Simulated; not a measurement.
# NiO: one geometry, two states, part 2 of 2

An SCF can end in more than one state. Here NiO, a borrowed structure type, volume estimated, is run from each state found earlier: which lies lowest, and what else changes?

DFT, a composed functional ({exchange: slater, correlation: pbe}), with U = 6.15 eV and J = 0.98 eV on Ni d, plane waves, PAW.

## (4) State B: the run

Input file input.yaml:

```yaml
crystal:
  lattice:
    - [0.0, 3.82244, 3.82244]
    - [1.91122, 0.0, 1.91122]
    - [1.91122, 1.91122, 0.0]
  atoms:
    - { symbol: Ni, position: [0.0, 0.0, 0.0], spin: 2.0 }
    - { symbol: Ni, position: [0.5, 0.0, 0.0], spin: -2.0 }
    - { symbol: O, position: [0.25, 0.5, 0.5], spin: 0.0 }
    - { symbol: O, position: [0.75, 0.5, 0.5], spin: 0.0 }
  symmetry: { detect: false, time_reversal: true }
kpoints:
  mp_grid: { grid: [4, 8, 8], shift: [0.0, 0.0, 0.0] }
  band_path:
    path:
      - [0.75, 0.375, 0.75]
      - [0.0, 0.0, 0.0]
      - [1.0, 0.5, 0.5]
      - [1.0, 0.25, 0.75]
      - [1.0, 0.0, 0.5]
    npoints: 13
magnetization:
  spin_polarized: true
scf:
  occupations: { method: fermi_dirac }
  lower_state_search: "off"
  max_iter: 200
hamiltonian:
  pseudopotentials: { kind: paw }
  xc: { exchange: slater, correlation: pbe }
  hubbard:
    projectors: all-electron-ortho-atomic
    sites: [{ species: Ni, l: d, u: 6.15, j: 0.98 }]
basis:
  ecutwfc: 420
  fft_grid_basis: typed
output:
  forces: true
  stress: true
  eigenvalues: true
  bader: true
  populations: true
  elf: true
  write_potential: true
  volumetric_format: npy
  dos:
    e_range: [-12, 8]
    de: 0.05
    projected: { site_lists: { Ni: [Ni], O: [O] } }
checkpoint:
  read: saved_state
```

Output:

```text
Warning: checkpoint.read: basis.xc_grid differs: saved 1, current 2 (points along each axis for each point of the dense box; where the key is left out runs that use forces, runs that use the stress, dielectric runs by a finite field, finite-displacement phonons, runs of phonons.displacement_patterns under a GGA or a meta-GGA, phonons by method: dfpt, dielectric runs by the response, runs on support functions, runs on PAW files under a meta-GGA or a hybrid on one, runs at kind: all_electron or under a hybrid on a GGA, runs under a text's formulas of a gradient, and runs on PAW files that evaluate rPW86 or Becke's exchange or LYP's correlation can take a finer level, which can go by the root key accuracy; a number is taken as typed: the saved number, typed, holds this deck to the state's level, where the deck is accepted there); the SCF iterates at this deck's level from the saved density; a trajectory continued from that state goes on on another energy surface; basis.xc_grid: 1, typed and accepted, keeps it on the saved one
Warning: RAYON_NUM_THREADS=1 ignored (pool sized by the plan → 1); use --threads N
Ni: projections on atomic orbitals take those of the free atom [Ne] 3s2 3p6 3d8 4s2, of charge +0.00 (hamiltonian.pseudopotentials.projection_atoms); the dataset's partial waves leave at most 1.6e-6 of an orbital's norm unspanned inside its sphere
O: projections on atomic orbitals take those of the free atom [He] 2s2 2p4, of charge +0.00 (hamiltonian.pseudopotentials.projection_atoms); the dataset's partial waves leave at most 1.9e-8 of an orbital's norm unspanned inside its sphere
Engine: dft, aarch64-unknown-linux-gnu
Pseudopotentials: kind: paw
Pseudopotential: Ni, paw, valence charge 18, recommended cutoff 420 eV (normal), Ni.paw
Pseudopotential: O, paw, valence charge 6, recommended cutoff 420 eV (normal), O.paw
Functional definition: unnamed
  exchange = slater_x
  correlation = pbe_c
Crystal: 4 atoms, lattice volume = 27.925 Å³
Basis set: ecut = 420 eV, 555 PW (Γ), exchange–correlation on 80×40×40 points (8 copies of the dense FFT grid, shifted against one another)
Bands: 32, of which v1, the nominal top of the filled ones, is band 24 counted from 1 (23 counted from 0)
Symmetry: 1 space group operations
k-points: 132 of 256 (time reversal used)
Non-local potential: Ni, projectors of the file, l = 0: 3, l = 1: 2, l = 2: 3, l = 3: 1
Non-local potential: O, projectors of the file, l = 0: 2, l = 1: 2, l = 2: 1
PAW form: soft (Blöchl's): semilocal exchange-correlation on the pseudo side does not see the compensation charge
PAW frozen core: Ni, regenerated for the run's functional, and the local potential with it (the file was generated under x = pbe(κ = 0.804, μ = 0.2195149727645171), c = pbe(β = 0.06672455060314922))
PAW frozen core: O, regenerated for the run's functional, and the local potential with it (the file was generated under x = pbe(κ = 0.804, μ = 0.2195149727645171), c = pbe(β = 0.06672455060314922))
PAW one-centre angular grid: Ni, 590 points (default); XC on 64 Gauss nodes
PAW one-centre angular grid: O, 110 points (default); XC on 64 Gauss nodes
Initial density: read from a saved state, or passed on in memory by an earlier SCF of this step, an earlier step, the calling program or the single point that the run made first
Starting moments: Σ|m| = 4 μB on 2 of 4 sites; this step starts from the density that it was given
Initial wavefunctions: pseudopotential atomic-orbital guess
Functional: x = slater, c = pbe(β = 0.06672455060314922)
iter 1 solved again at ethr=9.39e-5 eV; its pass at ethr=3.10e-3 eV (dr2=4.51e-2 eV) is discarded
SCF iter   1: F=—  HF=-12575.804081 eV  |F-HF|=—  |Δ(HF+E_count)|=         —  Δρ=3.77e-2 (↑3.77e-2 ↓3.77e-2)  dr2=4.50e-2  dr2_m=1.80e-1  M=-0.000 μB ∫|m|=3.321 μB  β_m=0.30  ethr=9.39e-5  ⟨swp⟩=1.8  Hψ=42925  notcnv=0
preconditioner: auto → none  [insulator: Δε(μ)=3.177 eV  Ē_g=16.831 eV  σ=0.100 eV  W_gap=1.00  n_scr=16 (ndim 8)  ℏωp=39.7 eV  f_vac=0.000  D(μ)=0.00/eV (n_scr^D=0)  ε∞_Penn≈6.6]
SCF iter   2: F=—  HF=-12575.809270 eV  |F-HF|=—  |Δ(HF+E_count)|=   5.19e-3  Δρ=2.64e-2 (↑2.64e-2 ↓2.64e-2)  dr2=2.17e-2  dr2_m=8.79e-2  M=0.000 μB ∫|m|=3.319 μB  β_m=0.30  ethr=9.38e-5  ⟨swp⟩=2.0  Hψ=9954  notcnv=0
SCF iter   3: F=—  HF=-12575.733226 eV  |F-HF|=—  |Δ(HF+E_count)|=   7.60e-2  Δρ=1.36e-2 (↑1.36e-2 ↓1.36e-2)  dr2=1.34e-4  dr2_m=4.67e-2  M=-0.000 μB ∫|m|=3.319 μB  β_m=1.00  ethr=4.52e-5  ⟨swp⟩=2.0  Hψ=14250  notcnv=0
SCF iter   4: F=—  HF=-12575.770470 eV  |F-HF|=—  |Δ(HF+E_count)|=   3.72e-2  Δρ=2.34e-4 (↑2.34e-4 ↓2.33e-4)  dr2=1.91e-5  dr2_m=6.63e-7  M=0.000 μB ∫|m|=3.319 μB  β_m=0.30  ethr=2.79e-7  ⟨swp⟩=2.2  Hψ=14848  notcnv=0
SCF iter   5: F=—  HF=-12575.770456 eV  |F-HF|=—  |Δ(HF+E_count)|=   1.42e-5  Δρ=1.18e-4 (↑1.18e-4 ↓1.18e-4)  dr2=6.08e-6  dr2_m=2.14e-7  M=-0.000 μB ∫|m|=3.319 μB  β_m=0.30  ethr=3.97e-8  ⟨swp⟩=2.2  Hψ=14073  notcnv=0
Mixer restart at iter 5: flushing history
spin-set hold released at iteration 5 (site moments contracting): the magnetisation degrees of freedom join the quasi-Newton model from the next iteration; the mixer history was flushed
SCF iter   6: F=—  HF=-12575.770454 eV  |F-HF|=—  |Δ(HF+E_count)|=   1.49e-6  Δρ=7.98e-5 (↑7.98e-5 ↓7.97e-5)  dr2=1.85e-6  dr2_m=1.64e-7  M=0.000 μB ∫|m|=3.319 μB  β_m=0.49  ethr=1.27e-8  ⟨swp⟩=1.0  Hψ=8448  notcnv=0
SCF iter   7: F=—  HF=-12575.770454 eV  |F-HF|=—  |Δ(HF+E_count)|=   5.26e-7  Δρ=5.43e-5 (↑5.43e-5 ↓5.35e-5)  dr2=2.05e-6  dr2_m=2.83e-8  M=-0.000 μB ∫|m|=3.319 μB  β_m=0.41  ethr=3.84e-9  ⟨swp⟩=2.0  Hψ=13849  notcnv=0
SCF iter   8: F=-12575.770453 eV  HF=-12575.770453 eV  |F-HF|=2.35e-8  |Δ(HF+E_count)|=   4.53e-7  Δρ=8.16e-6 (↑8.16e-6 ↓7.79e-6)  dr2=1.09e-8  dr2_m=7.40e-9  M=0.000 μB ∫|m|=3.319 μB  ethr=2.08e-10  ⟨swp⟩=6.8  Hψ=53863  notcnv=0
the search or the solves at the SCF's close seem to have found levels that the self-consistency loop had missed (the run counts 4). By its estimate they hold under 1e-12 electrons; where the run keeps them, the occupations were computed again with them
SCF 1 converged in 8 iterations: F = -12575.770453 eV  dr2 = 1.09e-8
NSCF: frozen V_eff on 53 k-points
SCF converged after 8 iterations
Magnetization: 0.0000 μB (24.0000 up, 24.0000 down)
Absolute magnetization: 3.3186 μB (∫|ρ↑−ρ↓|, with the PAW one-centre terms)
Spin contamination: 1.7803 ħ² per cell (⟨S²⟩ above its minimum at these occupations)
Per-site moments (μB) at R_I (Å): [(1.5072614110211708, 0.78837825), (-1.5072603409986187, 0.7883782500000001), (-5.515301464596627e-7, 0.7883782500000001), (-5.515519114540623e-7, 0.78837825)]
Free energy (F): -12575.770453 eV
Harris-Foulkes:  -12575.770453 eV  (|F-HF|=2.35e-8)
Internal energy: -12575.770453 eV  (E = F + TS)
E sigma→0 (E₀):  -12575.770453 eV
Entropy (-TS):   -0.000000 eV (-0.000 meV/atom)
Fermi energy:    20.489788 eV
--- Per-component energies (eV) ---
  E_band       = -445.570500
  E_kinetic    = 923.122363
  E_local      = -7045.173068  (includes V_loc(G=0)·N_el)
  E_nonlocal   = 1394.978474
  E_hartree    = 2917.014111
  E_xc         = -309.366243
  E_vxc        = -404.162985  (∫ρ·V_xc dr)
  E_hubbard    = 1.600923  (on-site DFT+U / exact-exchange correction)
  E_vhub       = -40.172302  (the Hubbard potential's part of the band-sum identity)
  E_paw        = -3354.523560  (= ΣΔE_a)
  E_vpaw       = -1108.189690  (= ΣTr[D̂ρ^β])
  E_aug_tail   = 0.005305  (compensation charges beyond the density's cutoff)
  E_ewald      = -7104.561891
  E_core_change = 1.133132  (= ΣΔE_core)
  E_smearing   = -0.000000  (= −TS)
  E_closure    = 0.000000  (closes the sum)
  Σ components = -12575.770453   (vs F -12575.770453, Δ=0.00e0)
--- DFT+U+J on-site energies (Liechtenstein; fll double counting; per corrected site; eV) ---
  site 0 (l=d): U=6.1500  J=0.9800  Tr N=8.3896  E_int=177.735249  E_dc=176.934789  E_U=0.800460
  site 1 (l=d): U=6.1500  J=0.9800  Tr N=8.3896  E_int=177.735369  E_dc=176.934907  E_U=0.800462
--- Forces (eV/Å), atoms counted from 1 ---
  atom   1  Ni     0.00000004    -0.00000002     0.00000002
  atom   2  Ni     0.00000005    -0.00000003     0.00000002
  atom   3  O      0.00000033    -0.00000039    -0.00000037
  atom   4  O     -0.00000034     0.00000040     0.00000036
  max |Σ_I F_I| component: 7.88e-8 eV/Å
--- Stress (GPa, compression-positive) ---
       63.983073       0.515051       0.515115
        0.515758      63.983422      -0.515472
        0.515823      -0.515466      63.983422
  P = ⅓ Tr σ = 63.9833 GPa (639.833 kbar)
--- Band table (eV; the first three rows and the last of 264) ---
  k-point 0 ↑: bands = ["-83.8389", "-81.8719", "-44.6445", "-44.5898", "-44.5898", "-42.7380", "-42.6842", "-42.6842", "-2.3619", "0.2084", "8.8116", "11.5212", "11.5212", "14.6194", "14.6195", "14.6625", "15.6038", "15.6043", "16.7562", "16.7562", "16.7725", "17.3887", "17.5415", "17.5420", "23.1826", "23.1826", "23.7633", "26.0563", "33.2776", "35.7787", "35.7787", "37.8195"]
  k-point 1 ↑: bands = ["-83.8374", "-81.8703", "-44.6425", "-44.6015", "-44.5927", "-42.7364", "-42.6971", "-42.6872", "-2.0662", "0.1573", "9.2517", "11.4634", "11.6458", "13.8041", "14.4150", "14.5221", "15.0004", "15.4706", "16.3818", "16.4955", "16.6342", "17.2798", "18.1824", "18.3065", "22.8034", "22.8647", "24.7812", "27.3644", "32.9240", "34.6067", "35.9982", "36.5302"]
  k-point 2 ↑: bands = ["-83.8343", "-81.8669", "-44.6378", "-44.6295", "-44.5995", "-42.7325", "-42.7278", "-42.6947", "-1.2680", "0.0577", "10.2733", "11.4983", "11.7034", "11.8360", "13.4360", "13.9909", "15.0177", "15.6506", "16.0155", "16.4846", "16.6243", "17.1230", "18.6183", "18.7224", "22.6156", "22.7840", "26.3539", "29.4473", "31.9649", "33.3032", "33.6283", "38.2040"]
  k-point 131 ↓: bands = ["-83.8307", "-81.8624", "-44.6685", "-44.6311", "-44.6090", "-42.7716", "-42.7266", "-42.7054", "-0.1291", "0.2535", "10.1762", "10.3748", "11.3835", "11.7900", "12.4541", "14.0255", "14.8731", "15.7486", "16.0195", "16.7308", "17.0019", "17.3697", "18.0780", "18.3344", "22.6313", "22.9579", "29.3900", "29.5029", "31.8664", "32.0725", "33.2601", "33.3445"]
Occupation matrices written to <dir>
--- Löwdin populations: 4 sites ---
  site symbol       q [e]    m [muB]
     0     Ni     16.9245     1.4746
     1     Ni     16.9246    -1.4746
     2      O      6.9415    -0.0000
     3      O      6.9415    -0.0000
  spilling = 0.005581 (of n_electrons = 48.000000)
--- Bader charges: 4 sites ---
  site symbol  charge [e]  shift [e]    m [muB]
     0     Ni      1.1665     0.0132     1.5303
     1     Ni      1.1665     0.0132    -1.5303
     2      O     -1.1665     0.0132     0.0000
     3      O     -1.1665     0.0132     0.0000
  estimated error of the sums over rays = 3.9e-4 e
```

Run time: 69 s. Hardware: 1 thread of an Arm CPU, shared host; peak memory 0.52 GiB.

## (5) State B: levels and charges

States per cell by energy window, from dos.tsv and pdos.tsv (tetrahedra; eV from the Fermi level):

| from | to | total | up | down | Ni d | O p |
| --- | --- | --- | --- | --- | --- | --- |
| -8.0 | -7.0 | 2.06 | 1.03 | 1.03 | 1.16 | 0.83 |
| -7.0 | -6.0 | 1.75 | 0.88 | 0.88 | 0.90 | 0.82 |
| -6.0 | -5.0 | 1.96 | 0.98 | 0.98 | 1.55 | 0.37 |
| -5.0 | -4.0 | 4.35 | 2.18 | 2.18 | 3.54 | 0.71 |
| -4.0 | -3.0 | 5.74 | 2.86 | 2.86 | 4.03 | 1.51 |
| -3.0 | -2.0 | 3.64 | 1.82 | 1.82 | 1.65 | 1.82 |
| -2.0 | -1.0 | 0.36 | 0.18 | 0.18 | 0.14 | 0.21 |
| -1.0 | 0.0 | 0.00 | 0.00 | 0.00 | 0.00 | 0.00 |
| 0.0 | 1.0 | 0.00 | 0.00 | 0.00 | 0.00 | 0.00 |
| 1.0 | 2.0 | 0.52 | 0.26 | 0.26 | 0.40 | 0.07 |
| 2.0 | 3.0 | 3.46 | 1.73 | 1.73 | 2.58 | 0.70 |
| 3.0 | 4.0 | 0.03 | 0.01 | 0.01 | 0.01 | 0.01 |
| 4.0 | 5.0 | 0.07 | 0.03 | 0.03 | 0.00 | 0.01 |
| 5.0 | 6.0 | 0.17 | 0.08 | 0.08 | 0.00 | 0.03 |
| 6.0 | 7.0 | 0.59 | 0.30 | 0.30 | 0.01 | 0.08 |

Gathered by element (positive charge: electrons given up): Löwdin charges also hold the electrons that the projection spills.

| element | atoms | Bader charge (e) | Bader volume (Å³) | Löwdin charge (e) | Bader moment, size (μB) |
| --- | --- | --- | --- | --- | --- |
| Ni | 2 | +1.17 | 6.7 | +1.08 | 1.53 |
| O | 2 | -1.17 | 7.2 | -0.94 | 0.00 |

The Löwdin projection spills 0.6 % of the electrons and depends on the orbitals chosen; where it disagrees with Bader's partition, neither is an observable.

Eigenvalues of the corrected shells' occupation matrices:

| atom | shell | spin | eigenvalues |
| --- | --- | --- | --- |
| Ni1 | d | up | 0.98 0.98 0.99 0.99 0.99 |
| Ni1 | d | down | 0.23 0.23 0.99 0.99 0.99 |
| Ni2 | d | up | 0.23 0.23 0.99 0.99 0.99 |
| Ni2 | d | down | 0.98 0.98 0.99 0.99 0.99 |

The main site moments: Ni1 up, Ni2 down.

## (6) The states side by side

What follows sums up all 2 parts.

| state | free energy (meV/atom) | largest site moment (μB) | size of the net moment (μB/cell) | gap (eV) | pressure (GPa) | largest force (eV/Å) | SCF cycles |
| --- | --- | --- | --- | --- | --- | --- | --- |
| A | 135.4 | 1.62 | 3.99 | 0.44 | 73.2 | 0.00 | 9 |
| B | 0.0 | 1.51 | 0.00 | 3.17 | 64.0 | 0.00 | 8 |

State B wins by 135.4 meV per atom over A. Gaps that take in a band path and gaps read on the mesh alone aren't sampled alike. At the same volume their pressures differ by 9.2 GPa. Every run converged, so convergence alone does not show that a state is the lowest.

Caveats: atoms or cell far from equilibrium; gaps of Fe, Co and Ni magnets can come out low on these datasets.
